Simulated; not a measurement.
Theory: DFT PBE, scalar-relativistic, plane waves, PAW. All cells share a 420 eV cutoff and Γ-centred k meshes spaced at most about 0.3 Å⁻¹ (about 0.25 or finer for metals, 2π included). No spin polarisation.

These are static total energies at zero pressure.

Two relaxed structures of CsI₂:

A. Space group P-6m2 (No. 187), hexagonal, a = 6.681 Å, c = 3.523 Å. Cs is surrounded by 2 Cs at 3.52 Å, 3 I at 3.86 Å and 6 I at 4.24 Å; around I on its first site lie 2 I at 3.52 Å, 3 Cs at 3.86 Å and 6 I at 4.24 Å; I on its second site is surrounded by 2 I at 3.52 Å, 6 I at 4.24 Å and 6 Cs at 4.24 Å.

B. Space group I4/mmm (No. 139), tetragonal, a = 5.198 Å, c = 11.908 Å. Cs has 8 I at 4.02 Å, 2 I at 4.33 Å and 4 Cs at 5.20 Å; around I lie 1 I at 3.25 Å, 4 Cs at 4.02 Å and 1 Cs at 4.33 Å.

**Question.** Which is lower in energy, and by how much?

**Answer.** B is lower, by 70 meV/atom. A has space group P-6m2 (No. 187), 45.4 Å³/atom and no gap on its mesh; B has space group I4/mmm (No. 139), 53.6 Å³/atom and no gap. Counting I atoms around Cs (those within 1.25 times the shortest such distance or 1.15 times the sum of covalent radii, 1.27 where that leaves under three; a plus sign parts nearer from farther groups), A has Cs 3+6 and B has Cs 10. The lower one is the more open, so pressure narrows the difference. Both come from invented guesses.

These runs have no spin–orbit coupling, which can matter for I. In P-6m2, I4/mmm an odd number of electrons in the primitive cell allows no gap without spin; a larger cell or a magnetic state could open one. A magnetic state wasn't ruled out in cells without spin, among them P-6m2, I4/mmm. Cells relaxed within their symmetry can be saddle points.
